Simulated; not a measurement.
What DFT gives for Cs2LiYCl6

```
Y Cl Li Cs
1.0
     0.02440    5.25754    5.22077
     5.24460    0.01081    5.23435
     5.19372    5.22026    0.06169
Y Cl Li Cs
1 6 1 2
Direct
  0.01946 0.99590 0.97712
  0.74749 0.26328 0.24561
  0.25056 0.75223 0.25461
  0.24680 0.74660 0.73959
  0.75544 0.24390 0.74694
  0.24119 0.25374 0.73032
  0.75367 0.74680 0.24330
  0.51551 0.51158 0.48876
  0.25522 0.23316 0.24382
  0.75454 0.72880 0.77708
```

Single point with a composed functional ({exchange: {rpbe: 0.79, rpw86: 0.21}, correlation: lyp}), no spin polarisation. Cutoff 420 eV, PAW datasets, 3×3×3 (shifted by 0.5, 0, 0 steps) k mesh, fermi-dirac filling (width 0.1 eV).

Task: What do density and ELF say about some of the short contacts?

Result: Cl–Li at 2.46 Å: least valence density 0.10 e/Å³ and ELF 0.02 there, a closed-shell (ionic or weak) contact. Y–Cl at 2.50 Å: least valence density 0.42 e/Å³ and ELF 0.20 there. Cs–Cl at 3.43 Å: least valence density 0.08 e/Å³ and ELF 0.05 there, a closed-shell (ionic or weak) contact. Both are smooth PAW fields, read partly inside the augmentation spheres.

Task: What is the band gap?

Result: The gap on the k mesh is 4.97 eV; the mesh may miss the band edges, so the true gap of this level can be smaller.

Task: What is the character of the valence top and the conduction bottom?

Result: Within 0.7 eV of the edges, the states project mainly on Cl p (98 %) below the gap and on Y d (80 %) above it.

Task: Where is the largest force?

Result: The largest is on Y1: 1.53 eV/Å, components (1.13, 0.43, -0.95). It makes 128° with the line to a nearest neighbour, Cl6 at 2.50 Å.

Origin: a strained cell with displaced atoms, so it need not be a known compound. Caveats: an odd or shifted mesh can miss the band edges, so this level's true gap may be smaller; atoms or cell far from equilibrium; forces of this functional can be a tenth off on these datasets.

The run behind this (10 atoms in its input) took 1.7 min of wall time on one thread (processor not recorded). The program was a development build.
